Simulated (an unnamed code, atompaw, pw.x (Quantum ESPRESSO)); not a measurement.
pw.x on bcc Si: one setting changed

Potential: PAW, atompaw 4.2.0.5, PBE; core [Ne], reference 3s1 3p3; waves: 3s (bound): rc 1.98 bohr; 3s channel at -0.05 Ry: rc 2.50 bohr; 3p (bound): rc 2.50 bohr; 3p channel at 0.85 Ry: rc 2.50 bohr; local part: vpsmatchnc scheme with l = 2 at 0 Ry, radius 2.28 bohr; core correction: smooth core density matched at 1.94 bohr; augmentation: besselshape compensation charge, radius 2.44 bohr; PAW radius 2.50 bohr; waves and projectors: custom rrkj vanderbiltortho.

The reference run (k-mesh 15³, cutoffs 40/400 Ry, Fermi–Dirac 0.01 Ry, mixing_beta 0.4, conv_thr 1e-9, no spin) gives 1.24 GPa at 14.593 Å³/atom, where all-electron LAPW gives 0.35 GPa. This run, with its own iteration cap, changes conv_thr to 0.0001.

```
&control
  calculation='scf', prefix='x', pseudo_dir='./', outdir='./tmp', tstress=.true., disk_io='none'
/
&system
  ibrav=0, nat=1, ntyp=1, ecutwfc=40, ecutrho=400, nbnd=9,
  occupations='smearing', smearing='fd', degauss=0.01
/
&electrons
  conv_thr=0.0001, mixing_beta=0.4, electron_maxstep=50
/
ATOMIC_SPECIES
Si 1.0 Si.UPF
CELL_PARAMETERS angstrom
  -1.53943562 1.53943562 1.53943562
  1.53943562 -1.53943562 1.53943562
  1.53943562 1.53943562 -1.53943562
ATOMIC_POSITIONS crystal
Si 0.0000 0.0000 0.0000
K_POINTS automatic
15 15 15 0 0 0
```

```bash
pw.x < Si.scf.in > Si.scf.out
```

Task: How does the run end?

Result: It converges in 3 iterations; the free energy moves by +0.9 meV/atom and the pressure by -0.02 GPa. The result is that of the reference run.

```
Message from routine setup:
     using ibrav=0 with symmetry is DISCOURAGED, use correct ibrav instead
     lattice parameter (alat)  =       5.0387  a.u.
     unit-cell volume          =      98.4784 (a.u.)^3
     number of electrons       =         4.00
     number of Kohn-Sham states=            9
     kinetic-energy cutoff     =      40.0000  Ry
     charge density cutoff     =     400.0000  Ry
     scf convergence threshold =      1.0E-04
     Exchange-correlation= SLA PW PBX PBC
     number of k points=   120  Fermi-Dirac smearing, width (Ry)=  0.0100
     iteration #  1     ecut=    40.00 Ry     beta= 0.40
     total energy              =     -46.69746265 Ry
     estimated scf accuracy    <       0.00064295 Ry
     iteration #  2     ecut=    40.00 Ry     beta= 0.40
     total energy              =     -46.69819423 Ry
     estimated scf accuracy    <       0.00025606 Ry
     iteration #  3     ecut=    40.00 Ry     beta= 0.40
     the Fermi energy is    10.4453 ev
!    total energy              =     -46.69859281 Ry
     estimated scf accuracy    <       0.00004032 Ry
     smearing contrib. (-TS)   =      -0.00185872 Ry
     The total energy is F=E-TS. E is the sum of the following terms:
     one-electron contribution =       5.05623233 Ry
     hartree contribution      =       0.02938148 Ry
     xc contribution           =      -2.53527634 Ry
     ewald contribution        =     -10.00782043 Ry
     one-center paw contrib.   =     -39.23925112 Ry
     convergence has been achieved in   3 iterations
          total   stress  (Ry/bohr**3)                   (kbar)     P=       12.27
     Message from routine punch:
     Nothing written, as per user request (disk_io='none')
```

The run took about 5.4 s on one core of a shared host (Intel(R) Xeon(R) Platinum 8124M CPU @ 3.00GHz, 72 threads, 138 GiB, load 16).

Quantum ESPRESSO was version 7.5.
